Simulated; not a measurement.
Computed with an electronic-structure code, DFT PBE, scalar-relativistic, plane waves, PAW. Cutoff 420 eV, Γ-centred meshes of about 0.25 Å⁻¹ or finer for metals and 0.3 Å⁻¹ for insulators (2π included), Gaussian smearing. No spin polarisation.

Relaxed forms of Ge₃Br₄:

Cell 1.

```
CELL_PARAMETERS angstrom
4.17551 0.00000 0.00000
-2.08775 3.61610 0.00000
0.00000 0.00000 16.08306
ATOMIC_POSITIONS crystal
Ge 0.66667 0.33333 0.97799
Ge 0.33333 0.66667 0.02201
Ge 0.00000 0.00000 0.50000
Br 0.66667 0.33333 0.83242
Br 0.33333 0.66667 0.16759
Br 0.33333 0.66667 0.59658
Br 0.66667 0.33333 0.40342
```

Cell 2.

```
CELL_PARAMETERS angstrom
-6.49942 6.49942 3.67970
6.49942 -6.49942 3.67970
6.49942 6.49942 -3.67970
ATOMIC_POSITIONS crystal
Ge 0.59439 0.09439 0.68878
Ge 0.90561 0.59439 0.50000
Ge 0.40561 0.90561 0.31122
Ge 0.25000 0.75000 0.50000
Ge 0.09439 0.40561 0.50000
Ge 0.75000 0.25000 0.50000
Br 0.56695 0.27132 0.83826
Br 0.77132 0.06695 0.83826
Br 0.72868 0.56695 0.29563
Br 0.93305 0.77132 0.70437
Br 0.43305 0.72868 0.16174
Br 0.22868 0.93305 0.16174
Br 0.06695 0.22868 0.29563
Br 0.27132 0.43305 0.70437
```

Question: How do gap and energy differ between these forms?

Answer: Gaps on the mesh: 0.62 eV for cell 2, none for cell 1. Lowest in energy is cell 1; cell 2 lies 69 meV/atom higher. The widest gap doesn't belong to the lowest form. Counting Br atoms around Ge (those within 1.25 times the shortest such distance or 1.15 times the sum of covalent radii; the shortest distance is added where it is long for a bond; a slash parts the counts of unlike sites): cell 1 (P-3m1, 34.7 Å³/atom) has Ge 1/6 from 2.9 Å and Ge–Ge nets (shortest 2.51 Å); cell 2 (I4/mcm, 44.4 Å³/atom) has Ge 2/8 from 4.1 Å and Ge–Ge chains (shortest 2.53 Å).

Gaps are read on each cell's k mesh and can be smaller between its points; Kohn–Sham gaps at this level usually fall short of measured ones, and a small gap can close altogether. No dispersion correction is applied, so the spacing and binding between layers, chains or molecules are poorly described (P-3m1, I4/mcm), and this can change margins and order among such cells. The zero gap of P-3m1 may come from the functional, which often closes small gaps, or the cell may be a true semimetal. Cell 1 has imaginary phonons (to 56i cm⁻¹ on its k mesh, which matters in a metal), so it may be a saddle point. A kick in its own cell came back all the same. Other cells relaxed within their symmetry can be saddle points. Some structure types and database cells were kept out of the candidates from the start, so a known form may be missing.

Wall time of the runs, where recorded: PBE cell relaxation (2 runs, 7 to 14 atoms), 2.8 to 5.5 min each on one thread; PBE phonon run, 21 min on 3 threads. They ran on Intel Xeon at 2.5 GHz (Skylake/Cascade Lake). Launch command of the longest: `dft run input.yaml --threads 3 --pin off --max-ram 7680MiB --backend cpu --events-out ev --progress --plain --runs-dir out`. Each time covers all that its run computed. The hosts were shared with other jobs. The program was a development build.
